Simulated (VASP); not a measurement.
# ZrO2 (Fm-3m) in VASP: notebook

One crystal, ZrO2, is run at these levels: PBEsol; tasks: relaxation of cell and atoms, electrostatic potential.

Everything below comes from runs of VASP 6.6.1. Logs are shortened: lines on timing, memory, paths and dates and some standing lists are left out, and cuts for length are marked.

## 1. The structure

It takes space group Fm-3m (No. 225, cubic). Conventional cell: a = 5.070 Å, b = 5.070 Å, c = 5.070 Å, α = 90.00°, β = 90.00°, γ = 90.00°. Zr (site symmetry m-3m) has 8 O at 2.20 Å as nearest neighbours. O (site symmetry -43m) is surrounded by 4 Zr at 2.20 Å.

The cell was built by a generator and needn't be a form met in nature.

## 2. Relaxation of cell and atoms, PBEsol

The input, INCAR:

```
SYSTEM = ZrO2
PREC = Accurate
ENCUT = 600
EDIFF = 1E-7
ISMEAR = 0
SIGMA = 0.02
LREAL = .FALSE.
LASPH = .TRUE.
NELM = 120
ALGO = Normal
ISIF = 3
LWAVE = .FALSE.
LCHARG = .FALSE.
GGA = PS
IBRION = 2
NSW = 40
EDIFFG = -0.005
```

The input, KPOINTS:

```
Automatic mesh
0
G
  10 10 10
  0 0 0
```

The input, POSCAR:

```
ZrO2
1.0
    0.0000000000      2.5350000000      2.5350000000
    2.5350000000      0.0000000000      2.5350000000
    2.5350000000      2.5350000000      0.0000000000
Zr O
1 2
Direct
    0.0000000000      0.0000000000      0.0000000000
    0.2500000000      0.2500000000      0.2500000000
    0.7500000000      0.7500000000      0.7500000000
```

Potentials or basis: VASP PAW PBE potentials, release 64 (Zr_sv, O).

Run with:

```bash
cat potpaw_PBE.64/Zr_sv/POTCAR potpaw_PBE.64/O/POTCAR > POTCAR
mpirun -np 1 vasp_std > vasp.out
```

OUTCAR:

```text
SYSTEM = ZrO2
   PREC = Accurate
   ENCUT = 600
   EDIFF = 1E-7
   ISMEAR = 0
   LREAL = .FALSE.
   LASPH = .TRUE.
   NELM = 120
   ISIF = 3
   GGA = PS
   IBRION = 2
   NSW = 40
   EDIFFG = -0.005

 ion  position               nearest neighbor table
   1  0.000  0.000  0.000-   3 2.20   3 2.20   3 2.20   2 2.20   3 2.20   2 2.20   2 2.20   2 2.20

   2  0.250  0.250  0.250-   1 2.20   1 2.20   1 2.20   1 2.20
   3  0.750  0.750  0.750-   1 2.20   1 2.20   1 2.20   1 2.20

  LATTYP: Found a face centered cubic cell.
 ALAT       =     5.0700000000

  Lattice vectors:

 A1 = (   0.0000000000,   2.5350000000,   2.5350000000)
 A2 = (   2.5350000000,   0.0000000000,   2.5350000000)
 A3 = (   2.5350000000,   2.5350000000,   0.0000000000)

Analysis of symmetry for initial positions (statically):
=====================================================================
 Subroutine PRICEL returns:
 Original cell was already a primitive cell.

 Routine SETGRP: Setting up the symmetry group for a
 face centered cubic supercell.

 Subroutine GETGRP returns: Found 48 space group operations
 (whereof 48 operations were pure point group operations)
 out of a pool of 48 trial point group operations.

The static configuration has the point symmetry O_h .

Analysis of symmetry for dynamics (positions and initial velocities):
=====================================================================
 Subroutine PRICEL returns:
 Original cell was already a primitive cell.

 Routine SETGRP: Setting up the symmetry group for a
 face centered cubic supercell.

 Subroutine GETGRP returns: Found 48 space group operations
 (whereof 48 operations were pure point group operations)
 out of a pool of 48 trial point group operations.

The dynamic configuration has the point symmetry O_h .

 Subroutine INISYM returns: Found 48 space group operations
 (whereof 48 operations are pure point group operations),
 and found     1 'primitive' translations

----------------------------------------------------------------------------------------

                                     Primitive cell

  volume of cell :      32.5810

  direct lattice vectors                    reciprocal lattice vectors
     0.000000000  2.535000000  2.535000000    -0.197238659  0.197238659  0.197238659
     2.535000000  0.000000000  2.535000000     0.197238659 -0.197238659  0.197238659
     2.535000000  2.535000000  0.000000000     0.197238659  0.197238659 -0.197238659
[... 99 lines left out ...]
   EMIN   =  10.00;   EMAX   =-10.00  energy-range for DOS
   EFERMI =   0.00;   METHOD = LEGACY
   ISMEAR =     0;   SIGMA  =   0.02  broadening in eV -4-tet -1-fermi 0-gaus
   EFERMI_NEDOS =   21; number of points for ismear=-14 and -15
   IALGO  =     38    algorithm
   IMIX   =      4    mixing-type and parameters
     AMIX     =   0.40;   BMIX     =  1.00
     AMIX_MAG =   1.60;   BMIX_MAG =  1.00
  volume/ion in A,a.u.               =      10.86        73.29
  Fermi-wavevector in a.u.,A,eV,Ry     =   1.478509  2.793977 29.742181  2.185989
  Thomas-Fermi vector in A             =   2.592781
   LORBIT       =      0    0 simple, 1 ext, 2 COOP (PROOUT), +10 PAW based schemes
   GGA     = PS    functional components
   LHFCALC =     F    Hartree Fock is set to
   AEXX    =    0.0000 exact exchange contribution
   IVDW    =     0    specifies the selected vdW correction
   LEPSILON=     F    determine dielectric tensor
   LRPA    =     F    only Hartree local field effects (RPA)
 conjugate gradient relaxation of ions
 non-spin polarized calculation
 Gauss-broadening in eV      SIGMA  =   0.02
  energy-cutoff  :      600.00
  volume of cell :       32.58
 maximum number of plane-waves:      1106
 NGX is ok and might be reduce to    30
   NGX = 15   NGY = 15   NGZ = 15

--------------------------------------- Ionic step        1  -------------------------------------------

 number of electron      23.9999997 magnetization

 Free energy of the ion-electron system (eV)
  ---------------------------------------------------
  ext. energy  EPLUGINS =         0.00000000
  ---------------------------------------------------
  free energy    TOTEN  =       -29.92944679 eV

  energy without entropy =      -29.92944679  energy(sigma->0) =      -29.92944679

------------------------ aborting loop because EDIFF is reached ----------------------------------------

  FORCE on cell =-STRESS in cart. coord.  units (eV):
  Direction    XX          YY          ZZ          XY          YZ          ZX
  --------------------------------------------------------------------------------------
  -------------------------------------------------------------------------------------
  Total       -0.1298881     -0.1298881     -0.1298881     -0.0000000     -0.0000000      0.0000000
  in kB       -6.3872816     -6.3872816     -6.3872816     -0.0000000     -0.0000000      0.0000000
  external PRESSURE =      -6.3872816 kB  Pullay stress =       0.0000000 kB
[... 61 lines left out ...]
--------------------------------------- Ionic step        3  -------------------------------------------

 number of electron      23.9999997 magnetization

 Free energy of the ion-electron system (eV)
  ---------------------------------------------------
  ext. energy  EPLUGINS =         0.00000000
  ---------------------------------------------------
  free energy    TOTEN  =       -29.92961148 eV

  energy without entropy =      -29.92961148  energy(sigma->0) =      -29.92961148

 E-fermi :   7.5057     XC(G=0): -12.1340

 val. band max:        7.2500689144   @ k =   0.5000   0.5000   0.0000
 cond. band min:      10.5703194474   @ k =   0.0000   0.0000   0.0000
 fundamental gap:      3.3202505330
 Fermi energy:         7.5057333376

 k-point     1 :       0.0000    0.0000    0.0000
  band No.  band energies     occupation
      1     -40.6332      2.00000
      2     -18.4967      2.00000
      3     -18.4967      2.00000
      4     -18.4967      2.00000
      5     -10.9582      2.00000
      6      -8.2938      2.00000
[... 433 lines left out ...]
      3     -18.6752      2.00000
      4     -18.6440      2.00000
      5      -9.3437      2.00000
      6      -9.1950      2.00000
[... 8 lines left out ...]
     15      14.2650      0.00000
     16      14.7209      0.00000

 [... further k-points ...]

------------------------ aborting loop because EDIFF is reached ----------------------------------------

  FORCE on cell =-STRESS in cart. coord.  units (eV):
  Direction    XX          YY          ZZ          XY          YZ          ZX
  --------------------------------------------------------------------------------------
  -------------------------------------------------------------------------------------
  Total        0.0018009      0.0018009      0.0018009     -0.0000000     -0.0000000      0.0000000
  in kB        0.0887855      0.0887855      0.0887855     -0.0000000     -0.0000000      0.0000000
  external PRESSURE =       0.0887855 kB  Pullay stress =       0.0000000 kB
[... 18 lines left out ...]
  FREE ENERGIE OF THE ION-ELECTRON SYSTEM (eV)
  ---------------------------------------------------
  free  energy   TOTEN  =       -29.9296114841 eV

  energy  without entropy=      -29.9296114841  energy(sigma->0) =      -29.92961148

 reached required accuracy - stopping structural energy minimisation
```

Wall time 2.2 min (1 thread of AMD EPYC 7R43 (Zen 3), shared host); peak memory 0.16 GiB.

Results:

| Property | Result |
| --- | --- |
| Free energy | -29.9296 eV |
| Relaxed volume | 10.83 Å³/atom |
| Relaxed cell | a = 3.582 Å, b = 3.582 Å, c = 3.582 Å, α = 60.00°, β = 60.00°, γ = 60.00° |
| Space group after relaxing (to 0.05 Å) | Fm-3m (No. 225) |
| Energy gained by relaxing | 0.1 meV/atom |
| Ionic steps | 3 |
| Pressure after relaxing | 0.0 GPa |
| Band gap on the k mesh | 3.32 eV, indirect (least direct gap 3.76 eV) |

Step by step:
```csv
step,energy change (eV),largest force (eV/Å),pressure (GPa),volume (Å³)
1,0.0000,0.0000,-0.64,32.58
2,0.0002,0.0000,0.96,32.38
3,-0.0002,0.0000,0.01,32.50
```

Final structure:
```
Zr O
1.0
     0.00000    2.53286    2.53286
     2.53286    0.00000    2.53286
     2.53286    2.53286    0.00000
Zr O
1 2
Direct
  0.00000 0.00000 0.00000
  0.25000 0.25000 0.25000
  0.75000 0.75000 0.75000
```

Levels at points of the mesh, in eV from the valence-band top:
| k point | band 8 | band 9 | band 10 | band 11 | band 12 | band 13 | band 14 | band 15 | band 16 |
| --- | --- | --- | --- | --- | --- | --- | --- | --- | --- |
| (0.00, 0.00, 0.00) | -5.37 | -5.37 | -0.55 | -0.55 | -0.55 | 3.32 | 3.32 | 6.48 | 9.58 |
| (0.50, 0.00, 0.00) | -4.34 | -2.60 | -2.52 | -1.67 | -1.67 | 4.00 | 4.00 | 6.22 | 8.63 |
| (0.50, 0.50, 0.00) | -3.21 | -3.21 | -1.54 | -1.54 | 0.00 | 3.76 | 4.78 | 5.96 | 7.41 |

Caveat: the PAW data sets were made with another functional, which shifts forces and pressure a little. A k mesh can miss the band edges.

## 3. Electrostatic potential, PBEsol

This run uses another cell than the first one, of 10.83 Å³/atom, 0.997 times its volume.

The input, INCAR:

```
PREC = Accurate
ENCUT = 520
EDIFF = 1E-7
ISMEAR = 0
SIGMA = 0.02
LREAL = False
LASPH = True
NELM = 60
ALGO = Normal
ISIF = 2
LWAVE = False
LCHARG = True
GGA = PS
LVHAR = True
```

The input, KPOINTS:

```
regular mesh
0
Gamma
  10 10 10
```

The input, POSCAR:

```
ZrO2                                    
1.0
    0.0000000000      2.5328635718      2.5328635718
    2.5328635718     -0.0000000000      2.5328635718
    2.5328635718      2.5328635718     -0.0000000000
  Zr              O             
     1     2
Direct
     0.0000000000000000    0.0000000000000000    0.0000000000000000
     0.2500000000000000    0.2500000000000000    0.2500000000000000
     0.7500000000000000    0.7500000000000000    0.7500000000000000
```

Potentials or basis: VASP PAW PBE potentials, release 64 (Zr_sv, O).

Run with:

```bash
cat potpaw_PBE.64/Zr_sv/POTCAR potpaw_PBE.64/O/POTCAR > POTCAR
mpirun -np 1 vasp_std > vasp.out
```

It took 64 s on 1 thread of AMD EPYC 7R43 (Zen 3), shared host; peak memory 0.13 GiB.

Results (log left out):

- Free energy: -29.9245 eV
- Pressure: 0.2 GPa
- Band gap on the k mesh: 3.32 eV, indirect (least direct gap 3.76 eV)

Levels at points of the mesh, in eV from the valence-band top:
```
           k point  band 8  band 9  band 10  band 11  band 12  band 13  band 14  band 15  band 16
(0.00, 0.00, 0.00)   -5.37   -5.37    -0.55    -0.55    -0.55     3.32     3.32     6.48     9.58
(0.50, 0.00, 0.00)   -4.34   -2.60    -2.52    -1.67    -1.67     3.99     3.99     6.22     8.85
(0.50, 0.50, 0.00)   -3.21   -3.21    -1.54    -1.54     0.00     3.76     4.78     5.96     7.41
```

Caveat: the PAW data sets were made with another functional, which shifts forces and pressure a little. A k mesh can miss the band edges.

## 4. Relaxation of cell and atoms, PBEsol

The input, INCAR:

```
SYSTEM = ZrO2
  PREC = Accurate
  ENCUT = 600
  EDIFF = 1E-6
  ISMEAR = 0
  SIGMA = 0.02
  LREAL = .FALSE.
  LASPH = .TRUE.
  NELM = 120
  ALGO = Fast
  ISIF = 3
  LWAVE = .FALSE.
  LCHARG = .FALSE.
  GGA = PS
  IBRION = 2
  NSW = 40
  EDIFFG = -0.005
```

The input, KPOINTS:

```
Automatic mesh
0
G
  10 10 10
  0 0 0
```

The input, POSCAR:

```
ZrO2
1.0
    0.0000000000      2.5350000000      2.5350000000
    2.5350000000      0.0000000000      2.5350000000
    2.5350000000      2.5350000000      0.0000000000
Zr O
1 2
Direct
    0.0000000000      0.0000000000      0.0000000000
    0.2500000000      0.2500000000      0.2500000000
    0.7500000000      0.7500000000      0.7500000000
```

Run with:

```bash
cat potpaw_PBE.64/Zr_sv/POTCAR potpaw_PBE.64/O/POTCAR > POTCAR
mpirun -np 1 vasp_std > vasp.out
```

It took 76 s on 1 thread of Intel Xeon Platinum 8488C (Sapphire Rapids), shared host; peak memory 0.19 GiB.

Results (log left out):

```yaml
Free_energy: -29.9296 eV
Relaxed_volume: 10.83 Å³/atom
Relaxed_cell: a = 3.582 Å, b = 3.582 Å, c = 3.582 Å, α = 60.00°, β = 60.00°, γ = 60.00°
Space_group_after_relaxing_to_0.05_Å: Fm-3m (No. 225)
Energy_gained_by_relaxing: 0.1 meV/atom
Ionic_steps: 3
Pressure_after_relaxing: 0.0 GPa
Band_gap_on_the_k_mesh: 3.32 eV, indirect (least direct gap 3.76 eV)
```

Step by step:
```csv
step,energy change (eV),largest force (eV/Å),pressure (GPa),volume (Å³)
1,0.0000,0.0000,-0.65,32.58
2,0.0002,0.0000,0.97,32.37
3,-0.0002,0.0000,0.01,32.50
```

Final structure:
```
CELL_PARAMETERS angstrom
0.00000 2.53288 2.53288
2.53288 0.00000 2.53288
2.53288 2.53288 0.00000
ATOMIC_POSITIONS crystal
Zr 0.00000 0.00000 0.00000
O 0.25000 0.25000 0.25000
O 0.75000 0.75000 0.75000
```

Levels at points of the mesh, in eV from the valence-band top:
```tsv
k point	band 9	band 10	band 11	band 12	band 13	band 14	band 15	band 16
(0.00, 0.00, 0.00)	-5.37	-0.55	-0.55	-0.55	3.32	3.32	6.48	9.58
(0.50, 0.00, 0.00)	-2.60	-2.52	-1.67	-1.67	4.00	4.00	6.22	8.85
(0.50, 0.50, 0.00)	-3.21	-1.54	-1.54	0.00	3.76	4.78	5.96	7.41
```

Caveat: the PAW data sets were made with another functional, which shifts forces and pressure a little. A k mesh can miss the band edges.

## 5. Electrostatic potential, PBEsol

This run uses another cell than the first one, of 10.83 Å³/atom, 0.997 times its volume.

The input, INCAR:

```
ALGO = Fast ; EDIFF = 1E-6
ENCUT = 520 ; GGA = PS
ISIF = 2 ; ISMEAR = 0
LASPH = T ; LCHARG = T
LREAL = F ; LVHAR = T
LWAVE = F ; NELM = 60
PREC = Accurate ; SIGMA = 0.02
```

The input, KPOINTS:

```
k-points
0
Gamma
  10 10 10
```

The input, POSCAR:

```
ZrO2                                    
1.0
   -0.0000000000      2.5328756987      2.5328756987
    2.5328756987      0.0000000000      2.5328756987
    2.5328756987      2.5328756987      0.0000000000
  Zr              O             
     1     2
Direct
     0.0000000000000000    0.0000000000000000    0.0000000000000000
     0.2500000000000000    0.2500000000000000    0.2500000000000000
     0.7500000000000000    0.7500000000000000    0.7500000000000000
```

Run with:

```bash
cat potpaw_PBE.64/Zr_sv/POTCAR potpaw_PBE.64/O/POTCAR > POTCAR
mpirun -np 1 vasp_std > vasp.out
```

Run time: 32 s. Hardware: 1 thread of Intel Xeon Platinum 8488C (Sapphire Rapids), shared host; peak memory 0.16 GiB.

Results (log left out):

```
Free energy            : -29.9245 eV
Pressure               : 0.2 GPa
Band gap on the k mesh : 3.32 eV, indirect (least direct gap 3.75 eV)
```

Levels at points of the mesh, in eV from the valence-band top:
```csv
k point,band 10,band 11,band 12,band 13,band 14,band 15
"(0.00, 0.00, 0.00)",-0.55,-0.55,-0.55,3.32,3.32,6.48
"(0.50, 0.00, 0.00)",-2.52,-1.67,-1.67,3.99,3.99,6.23
"(0.50, 0.50, 0.00)",-1.54,-1.54,0.00,3.75,4.78,5.96
```

Caveat: the PAW data sets were made with another functional, which shifts forces and pressure a little. A k mesh can miss the band edges.
